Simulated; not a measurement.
Put ZnGe2N2 in P-3m1 (No. 164): Zn on 1a; Ge on 2d; N on 2c. The guess for ZnGe2N2 was proposed by analogy with related compounds.

These are results of DFT PBE, scalar-relativistic, plane waves, PAW, not measurements. Cutoff 420 eV, Γ-centred mesh, Gaussian smearing, no spin polarisation.

The zero of energy is the elements' standard structures at the same level (N₂ as a molecule); no fitted shifts are applied.

**Question.** Which cell and coordinates does it relax to?

**Answer.**

Space group P-3m1 (No. 164). a = 3.125 Å, b = 3.125 Å, c = 8.031 Å, α = 90.00°, β = 90.00°, γ = 120.00°
```json
{"atom": "Zn", "site": "1a", "symmetry": "-3m.", "x": "0.0000", "y": "0.0000", "z": "0.0000"}
{"atom": "Ge", "site": "2d", "symmetry": "3m.", "x": "0.3333", "y": "0.6667", "z": "0.3566"}
{"atom": "N", "site": "2c", "symmetry": "3m.", "x": "0.0000", "y": "0.0000", "z": "0.7536"}
```

Around Zn lie 2 N at 1.98 Å; around Ge lie 3 N at 2.01 Å; N is surrounded by 1 Zn at 1.98 Å and 3 Ge at 2.01 Å. Another local minimum with the same sites may exist.

**Question.** And its energy and gap?

**Answer.** The energy over the elements is +0.23 eV/atom and the gap on the 12×12×4 mesh of the 5-atom cell is 0 eV (a metal). The separate elements lie lower, so it is unstable against them.

The last run used Gaussian smearing of 0.10 eV. The zero gap may come from the functional, which often closes small gaps. Symmetry constrained the relaxation, so the result can be a saddle point. Another cell of the same search, in Cmc2_1, lies 30 meV/atom lower, so this cell isn't the stable form at this level.

Cost: 3 of the runs behind this (PBE cell relaxation; inputs of 5 to 10 atoms) needed 9.6 s to 10 min of wall time each, on one thread of Intel Xeon at 2.7 GHz. Launch command: `dft run input.yaml --threads 1 --pin off --max-ram 2560MiB --backend cpu --events-out ev --progress --plain --runs-dir out`. The hosts were shared, and the program was a development build.
